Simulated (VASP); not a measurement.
# CuO (P-6m2) in VASP: a series of runs

One crystal, CuO, is run at these levels: LDA, PBE; tasks: electron localisation function, relaxation of cell and atoms.

All numbers are computed with VASP 6.6.1; they aren't measurements. Logs are shortened: lines on timing, memory, paths and dates and some standing lists are left out, and cuts for length are marked.

### Step 1. The crystal as given

The structure is hexagonal, space group P-6m2 (No. 187). The conventional cell has a = 2.836 Å, b = 2.836 Å, c = 2.768 Å, α = 90.00°, β = 90.00°, γ = 120.00°. Around Cu (site symmetry -6m2) lie 6 O at 2.14 Å. O (site symmetry -6m2) has 6 Cu at 2.14 Å as nearest neighbours.

Measurements of this composition are mostly on another form, of space group No. 15.

### Step 2. Electron localisation function, LDA

The input, INCAR:

```
  PREC = Accurate
  ENCUT = 520
  EDIFF = 1E-6
  ISMEAR = 0
  SIGMA = 0.02
  LREAL = False
  LASPH = True
  NELM = 60
  ALGO = Normal
  ISIF = 2
  LWAVE = False
  LCHARG = True
  LELF = True
```

The input, KPOINTS:

```
Automatic mesh
0
Gamma
  11 11 10
```

The input, POSCAR:

```
CuO
1.0
    2.8363251100      0.0000000000      0.0000000000
   -1.4181625500      2.4563296000      0.0000000000
    0.0000000000      0.0000000000      2.7681127800
Cu O
1 1
Direct
    0.0000000000      0.0000000000      0.0000000000
    0.6666666667      0.3333333333      0.5000000000
```

Potentials or basis: VASP PAW LDA potentials, release 64 (Cu, O).

On the command line:

```console
cat potpaw_LDA.64/Cu/POTCAR potpaw_LDA.64/O/POTCAR > POTCAR
mpirun -np 1 vasp_std > vasp.out
```

OUTCAR:

```text
PREC = Accurate
   ENCUT = 520
   EDIFF = 1E-6
   ISMEAR = 0
   LREAL = False
   LASPH = True
   NELM = 60
   ISIF = 2

 ion  position               nearest neighbor table
   1  0.000  0.000  0.000-   2 2.14   2 2.14   2 2.14   2 2.14   2 2.14   2 2.14
   2  0.667  0.333  0.500-   1 2.14   1 2.14   1 2.14   1 2.14   1 2.14   1 2.14

  LATTYP: Found a hexagonal cell.
 ALAT       =     2.8363251100
 C/A-ratio  =     0.9759504544

  Lattice vectors:

 A1 = (   2.8363251100,   0.0000000000,   0.0000000000)
 A2 = (  -1.4181625500,   2.4563296000,   0.0000000000)
 A3 = (   0.0000000000,   0.0000000000,   2.7681127800)

Analysis of symmetry for initial positions (statically):
=====================================================================
 Subroutine PRICEL returns:
 Original cell was already a primitive cell.

 Routine SETGRP: Setting up the symmetry group for a
 hexagonal supercell.

 Subroutine GETGRP returns: Found 12 space group operations
 (whereof 12 operations were pure point group operations)
 out of a pool of 24 trial point group operations.

The static configuration has the point symmetry D_3h.

Analysis of symmetry for dynamics (positions and initial velocities):
=====================================================================
 Subroutine PRICEL returns:
 Original cell was already a primitive cell.

 Routine SETGRP: Setting up the symmetry group for a
 hexagonal supercell.

 Subroutine GETGRP returns: Found 12 space group operations
 (whereof 12 operations were pure point group operations)
 out of a pool of 24 trial point group operations.

The dynamic configuration has the point symmetry D_3h.

 Subroutine INISYM returns: Found 12 space group operations
 (whereof 12 operations are pure point group operations),
 and found     1 'primitive' translations

----------------------------------------------------------------------------------------

                                     Primitive cell

  volume of cell :      19.2853

  direct lattice vectors                    reciprocal lattice vectors
     2.836325110  0.000000000  0.000000000     0.352568892  0.203555744  0.000000000
    -1.418162550  2.456329600  0.000000000     0.000000000  0.407111489  0.000000000
     0.000000000  0.000000000  2.768112780     0.000000000  0.000000000  0.361256957

  length of vectors
     2.836325110  2.836325109  2.768112780     0.407111488  0.407111489  0.361256957

  position of ions in fractional coordinates (direct lattice)
     0.000000000  0.000000000  0.000000000
     0.666666667  0.333333333  0.500000000

  ion indices of the primitive-cell ions
   primitive index   ion index
                 1           1
                 2           2

----------------------------------------------------------------------------------------

 KPOINTS: Automatic mesh

Automatic generation of k-mesh.
 Grid dimensions read from file:
 generate k-points for:   11   11   10

 Generating k-lattice:

  Cartesian coordinates                     Fractional coordinates (reciprocal lattice)
     0.032051717  0.018505068  0.000000000     0.090909091  0.000000000  0.000000000
     0.000000000  0.037010135  0.000000000     0.000000000  0.090909091  0.000000000
     0.000000000  0.000000000  0.036125696     0.000000000  0.000000000  0.100000000

  Length of vectors
     0.037010135  0.037010135  0.036125696

  Shift w.r.t. Gamma in fractional coordinates (k-lattice)
     0.000000000  0.000000000  0.000000000

 Subroutine IBZKPT returns following result:
 ===========================================

 Found     96 irreducible k-points:

 Following reciprocal coordinates:
            Coordinates               Weight
  0.000000  0.000000  0.000000      1.000000
  0.090909  0.000000  0.000000      6.000000
  0.181818 -0.000000  0.000000      6.000000
  0.272727  0.000000  0.000000      6.000000
  0.363636  0.000000  0.000000      6.000000
  0.454545  0.000000  0.000000      6.000000
[... 16 lines left out ...]
  0.090909  0.090909  0.100000     12.000000
  0.181818  0.090909  0.100000     24.000000
 [... further k-points ...]
   k-points           NKPTS =     96   k-points in BZ     NKDIM =     96   number of bands    NBANDS=     12
   number of dos      NEDOS =    301   number of ions     NIONS =      2
   total plane-waves  NPLWV =  13824
   dimension x,y,z NGX =    24 NGY =   24 NGZ =   24
   dimension x,y,z NGXF=    48 NGYF=   48 NGZF=   48
   ions per type =               1   1
   NGX,Y,Z   is equivalent  to a cutoff of  14.07, 14.07, 14.41 a.u.
   NGXF,Y,Z  is equivalent  to a cutoff of  28.13, 28.13, 28.83 a.u.
 SYSTEM =  unknown system
   PREC   = accura    normal or accurate (medium, high low for compatibility)
   ISTART =      0    job   : 0-new  1-cont  2-samecut
   ICHARG =      2    charge: 1-file 2-atom 10-const
   ISPIN  =      1    spin polarized calculation?
   LNONCOLLINEAR =      F non collinear calculations
   LSORBIT =      F    spin-orbit coupling
   LASPH  =      T    aspherical Exc in radial PAW
   ENCUT  =  520.0 eV  38.22 Ry    6.18 a.u.   5.27  5.27  5.15*2*pi/ulx,y,z
   NELM   =     60;   NELMIN=  2; NELMDL= -5     # of ELM steps
   EDIFF  = 0.1E-05   stopping-criterion for ELM
   LREAL  =      F    real-space projection
   EDIFFG = 0.1E-04   stopping-criterion for IOM
   NSW    =      0    number of steps for IOM
   IBRION =     -1    ionic relax: 0-MD 1-quasi-New 2-CG
   NFREE  =      0    steps in history (QN), initial steepest desc. (CG)
   ISIF   =      2    stress and relaxation
   ISYM   =      2    0-nonsym 1-usesym 2-fastsym
   POTIM  = 0.5000    time-step for ionic-motion
   TEBEG  =    0.0;   TEEND  =   0.0 temperature during run
   PSTRESS=    0.0 pullay stress
   NELECT =      17.0000    total number of electrons
   NUPDOWN=      -1.0000    fix difference up-down
   EMIN   =  10.00;   EMAX   =-10.00  energy-range for DOS
   EFERMI =   0.00;   METHOD = LEGACY
   ISMEAR =     0;   SIGMA  =   0.02  broadening in eV -4-tet -1-fermi 0-gaus
   EFERMI_NEDOS =   21; number of points for ismear=-14 and -15
   IALGO  =     38    algorithm
   IMIX   =      4    mixing-type and parameters
     AMIX     =   0.40;   BMIX     =  1.00
     AMIX_MAG =   1.60;   BMIX_MAG =  1.00
  volume/ion in A,a.u.               =       9.64        65.07
  Fermi-wavevector in a.u.,A,eV,Ry     =   1.569696  2.966296 33.524031  2.463947
  Thomas-Fermi vector in A             =   2.671540
   LORBIT       =      0    0 simple, 1 ext, 2 COOP (PROOUT), +10 PAW based schemes
   GGA     = CA    functional components
   LHFCALC =     F    Hartree Fock is set to
   AEXX    =    0.0000 exact exchange contribution
   IVDW    =     0    specifies the selected vdW correction
   LEPSILON=     F    determine dielectric tensor
   LRPA    =     F    only Hartree local field effects (RPA)
 non-spin polarized calculation
 Gauss-broadening in eV      SIGMA  =   0.02
  energy-cutoff  :      520.00
  volume of cell :       19.29
 maximum number of plane-waves:       533
 NGX is ok and might be reduce to    24
   NGX = 11   NGY = 11   NGZ = 11

 number of electron      17.0000005 magnetization

 Free energy of the ion-electron system (eV)
  ---------------------------------------------------
  ext. energy  EPLUGINS =         0.00000000
  ---------------------------------------------------
  free energy    TOTEN  =       -10.91055408 eV

  energy without entropy =      -10.90938749  energy(sigma->0) =      -10.90997079

 E-fermi :   5.4436     XC(G=0): -12.8473

 val. band max:        5.4424790466   @ k =   0.3636   0.0000   0.3000
 cond. band min:       5.4544735677   @ k =   0.2727   0.0000   0.3000
 fundamental gap:      0.0119945211
 Fermi energy:         5.4435575042

 k-point     1 :       0.0000    0.0000    0.0000
  band No.  band energies     occupation
      1     -13.4766      2.00000
      2       1.8761      2.00000
      3       1.8761      2.00000
      4       2.2293      2.00000
      5       2.8460      2.00000
      6       3.6604      2.00000
      7       3.6604      2.00000
      8       5.3390      2.00000
      9       5.3390      2.00000
     10       6.5742      0.00000
     11      20.4989      0.00000
     12      21.9360      0.00000

 k-point     2 :       0.0909    0.0000    0.0000
  band No.  band energies     occupation
      1     -13.3889      2.00000
      2       1.5677      2.00000
      3       1.9233      2.00000
      4       2.2928      2.00000
      5       2.5708      2.00000
      6       3.6512      2.00000
      7       3.9895      2.00000
      8       4.9032      2.00000
      9       5.2553      2.00000
     10       7.2412      0.00000
     11      20.5312      0.00000
     12      20.7497      0.00000

 k-point     3 :       0.1818   -0.0000    0.0000
  band No.  band energies     occupation
      1     -13.1440      2.00000
      2       0.7978      2.00000
      3       2.0556      2.00000
      4       2.1632      2.00000
      5       2.4290      2.00000
      6       3.6268      2.00000
      7       4.4148      2.00000
      8       4.5426      2.00000
      9       5.0318      2.00000
     10       8.3403      0.00000
     11      18.6467      0.00000
     12      20.8678      0.00000
[... 286 lines left out ...]
 k-point    23 :       0.0909    0.0909    0.1000
  band No.  band energies     occupation
      1     -13.1437      2.00000
      2       1.0937      2.00000
      3       1.5700      2.00000
      4       2.0066      2.00000
      5       2.7231      2.00000
      6       3.5569      2.00000
      7       4.1483      2.00000
      8       4.6833      2.00000
      9       5.1668      2.00000
     10       8.4971      0.00000
     11      19.3045      0.00000
     12      20.2061      0.00000

 k-point    24 :       0.1818    0.0909    0.1000
  band No.  band energies     occupation
      1     -12.8554      2.00000
      2       0.3281      2.00000
      3       1.5077      2.00000
      4       2.0508      2.00000
      5       2.7017      2.00000
      6       3.5366      2.00000
      7       4.2087      2.00000
      8       4.6774      2.00000
      9       4.9976      2.00000
     10       9.5120      0.00000
     11      17.6196      0.00000
     12      20.4626      0.00000

 [... further k-points ...]

------------------------ aborting loop because EDIFF is reached ----------------------------------------

  FORCE on cell =-STRESS in cart. coord.  units (eV):
  Direction    XX          YY          ZZ          XY          YZ          ZX
  --------------------------------------------------------------------------------------
  -------------------------------------------------------------------------------------
  Total       -1.4114429     -1.4114429     -3.0062116     -0.0000000      0.0000000      0.0000000
  in kB     -117.2593418   -117.2593419   -249.7489675     -0.0000002      0.0000000      0.0000000
  external PRESSURE =    -161.4225504 kB  Pullay stress =       0.0000000 kB

 VOLUME and BASIS-vectors are now :
 -----------------------------------------------------------------------------
  energy-cutoff  :      520.00
  volume of cell :       19.29
      direct lattice vectors                 reciprocal lattice vectors
     2.836325110  0.000000000  0.000000000     0.352568892  0.203555744  0.000000000
    -1.418162550  2.456329600  0.000000000     0.000000000  0.407111489  0.000000000
     0.000000000  0.000000000  2.768112780     0.000000000  0.000000000  0.361256957

 POSITION                                       TOTAL-FORCE (eV/Angst)
 -----------------------------------------------------------------------------------
      0.00000      0.00000      0.00000         0.000000      0.000000      0.000000
      1.41816      0.81878      1.38406        -0.000000     -0.000000      0.000000
 -----------------------------------------------------------------------------------
    total drift:                               -0.000000      0.000000      0.000000

  FREE ENERGIE OF THE ION-ELECTRON SYSTEM (eV)
  ---------------------------------------------------
  free  energy   TOTEN  =       -10.9105540781 eV

  energy  without entropy=      -10.9093874927  energy(sigma->0) =      -10.90997079
```

It took 12 s on 1 thread of AMD EPYC 9R45 (Zen 5), shared host; peak memory 0.11 GiB.

What came out:

* Free energy: -10.9106 eV
* Pressure: -16.1 GPa
* Band gap on the k mesh: none (metal or under the smearing width)

Stress tensor (GPa, compression positive):
```
-11.73   0.00   0.00
  0.00 -11.73   0.00
  0.00   0.00 -24.97
```

Levels at points of the mesh, in eV from the Fermi level:
| k point | band 7 | band 8 | band 9 | band 10 | band 11 | band 12 |
| --- | --- | --- | --- | --- | --- | --- |
| (0.00, 0.00, 0.00) | -1.78 | -0.10 | -0.10 | 1.13 | 15.06 | 16.49 |
| (0.00, 0.00, 0.50) | -1.50 | -0.17 | -0.17 | 7.09 | 7.58 | 20.81 |

Caveat: so large a pressure means that the cell lies far from this level's equilibrium, or that cutoff or potentials fall short; an odd number of electrons without spin polarisation forces a metal; a magnetic or distorted state may lie lower; the run has no spin polarisation; semilocal functionals often make such compounds metallic where correlation or magnetic order opens a gap, which also shifts bond lengths. With open d or f shells a metallic result of LDA can be an artefact of self-interaction; +U or a hybrid may open a gap.

(Part 1 of 2 ends here.)
